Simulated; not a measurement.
**Competing defect configurations in wurtzite GaN, charge 0**

Calculated with an electronic-structure code (density functional theory, PAW, plane waves); no spin–orbit coupling unless a column names it. Supercell Ga48N49, charge 0, a = 9.548 Å, b = 11.025 Å, c = 10.371 Å, α = 90.00°, β = 90.00°, γ = 90.00°, the single k point (¼, ¼, ¼) without its symmetry partners. All starts hold the same atoms, so total energies compare directly. Each was relaxed with PBEsol in a fixed cell.

Starts (places in fractions of the cell):
- start 1: N started in the widest void at (0.667, 0.500, 0.594)
- start 2: an added N started as a split pair with a N atom at (0.500, 0.583, 0.438)

Problem. Which start is likely to end lowest, and by about how much?

Solution. PBEsol: start 2, by 2.86 eV over the next.

```tsv
start	PBEsol energy above the lowest (eV)	moment (μB; PBEsol)	nearest atoms at the end (Å)
start 1	2.86	3.0	Ga 2.04, Ga 2.04, Ga 2.04, N 2.26
start 2	0.00	1.0	N 1.34, Ga 1.87, Ga 1.87, Ga 2.60
```

By PBEsol the Boltzmann weight of the second against the lowest is about 4e-15 at 1000 K, before site counts and vibrations. The ends differ in spin, and semilocal functionals are unreliable for the order of spin states.

Nearest atoms count from the first placed atom, else from the first vacant site. Each end is a point of small forces, not tested as a minimum, and a lower structure may exist that no start reached.

Cost: 4 timed runs behind this (inputs of 97 atoms) needed 8.6 to 86 s of wall time each, on one NVIDIA GB300 or H100 GPU, with 8 to 11 threads of AMD EPYC 7R13 or Arm Neoverse V2. Launch command of the longest: `dft run in.yaml --threads 11 --pin off --max-ram 112100MiB --runs-dir r --events-out ev --progress --plain --backend cuda --devices 0, --max-vram 75GiB`. The hosts were shared, so the times are rough. The program was a development build.
